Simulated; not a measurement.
Structure: AlIn₃Sb₄ as one 8-atom ordering (I-42m) on the zincblende lattice, at its r2SCAN minimum. Space group I-42m (No. 121), tetragonal; conventional cell a = 6.457 Å, c = 12.905 Å, 33.63 Å³ an atom. Around Al lie 4 Sb at 2.69 Å; around Sb lie 1 Al at 2.69 Å and 3 In at 2.83–2.84 Å; around In lie 4 Sb at 2.83 Å; around In lie 4 Sb at 2.84 Å.

```cif
data_structure
_symmetry_space_group_name_H-M 'I-42m'
_symmetry_Int_Tables_number 121
_cell_length_a 6.4569
_cell_length_b 6.4569
_cell_length_c 12.9048
_cell_angle_alpha 90.000
_cell_angle_beta 90.000
_cell_angle_gamma 90.000
_cell_volume 538.02
loop_
_atom_site_label
_atom_site_type_symbol
_atom_site_symmetry_multiplicity
_atom_site_Wyckoff_symbol
_atom_site_fract_x
_atom_site_fract_y
_atom_site_fract_z
_atom_site_occupancy
Al1 Al 2 a 0.00000 0.00000 0.00000 1
Sb1 Sb 8 i 0.23944 0.23944 0.12078 1
In1 In 4 d 0.00000 0.50000 0.25000 1
In2 In 2 b 0.50000 0.50000 0.00000 1
```

3 runs of the program on this cell differ in the functional (and in the settings that go with it). Levels are in eV from each run's valence top; v1 is the last filled band, c1 the first empty one.

Run A, mean stress 0.0 GPa (compression positive):

| point | v4 | v3 | v2 | v1 | c1 | c2 |
| --- | --- | --- | --- | --- | --- | --- |
| Γ | -2.20 | -0.03 | 0.00 | 0.00 | 0.51 | 1.52 |
| X | -1.00 | -0.95 | -0.88 | -0.79 | 0.90 | 1.01 |
| P | -1.12 | -1.12 | -0.94 | -0.80 | 1.54 | 1.91 |
| N | -1.85 | -1.82 | -1.14 | -0.99 | 2.39 | 2.66 |
| M | -1.50 | -1.50 | -1.29 | -1.29 | 1.37 | 1.55 |
| S | -1.75 | -1.74 | -1.01 | -0.83 | 1.62 | 2.46 |

Run B, mean stress +1.4 GPa (compression positive):

| point | v4 | v3 | v2 | v1 | c1 | c2 |
| --- | --- | --- | --- | --- | --- | --- |
| Γ | -2.11 | -0.04 | 0.00 | 0.00 | 0.06 | 1.30 |
| X | -0.96 | -0.91 | -0.84 | -0.76 | 0.60 | 0.70 |
| P | -1.07 | -1.07 | -0.90 | -0.77 | 1.25 | 1.61 |
| N | -1.79 | -1.76 | -1.10 | -0.96 | 2.11 | 2.39 |
| M | -1.44 | -1.44 | -1.24 | -1.24 | 1.15 | 1.32 |
| S | -1.68 | -1.67 | -0.97 | -0.80 | 1.40 | 2.15 |

Run C, mean stress -0.2 GPa (compression positive):

| point | v4 | v3 | v2 | v1 | c1 | c2 |
| --- | --- | --- | --- | --- | --- | --- |
| Γ | -2.30 | -0.03 | 0.00 | 0.00 | 0.73 | 1.82 |
| X | -1.04 | -0.98 | -0.91 | -0.82 | 1.18 | 1.27 |
| P | -1.17 | -1.17 | -0.97 | -0.83 | 1.84 | 2.21 |
| N | -1.93 | -1.89 | -1.19 | -1.02 | 2.75 | 3.04 |
| M | -1.56 | -1.56 | -1.34 | -1.34 | 1.67 | 1.86 |
| S | -1.83 | -1.82 | -1.05 | -0.86 | 1.91 | 2.79 |

Q: Match the runs to PBE, r2SCAN, HSE06.

A: A is r2SCAN, B is PBE, C is HSE06. In order of the gap: PBE 0.06, r2SCAN 0.51, HSE06 0.73 eV.

Values at 0 K without nuclear motion; spin polarisation is off, and the phase may be a hypothetical one.

Spin-orbit coupling is left out, which matters wherever the heavy atoms make up the band edges.

The stress of a hybrid is loosely converged in these runs.

Gaps or overlaps of about a tenth of an eV are at the limit of these meshes: between the points read a gap can be smaller or closed.

Wall-clock times with 8 atoms in the input: r2SCAN single point, 40 s on 2 threads; PBE band structure, 40 s on 2 threads; PBE relaxation, 76 s on 2 threads; HSE06 single point, 2.5 min on one NVIDIA H100 GPU, with 2 threads; r2SCAN relaxation, 2.9 min on 2 threads. They ran on 2 threads of AMD EPYC 7R13 (Zen 3), plus one NVIDIA H100 GPU for one of the runs. Launch command of the longest: `dft run input.yaml --threads 2 --pin off --max-ram 20275MiB --backend cpu --events-out ev --progress --plain --runs-dir out`. Each time covers all that its run computed. The hosts were shared, so the times are rough. The program was a development build.
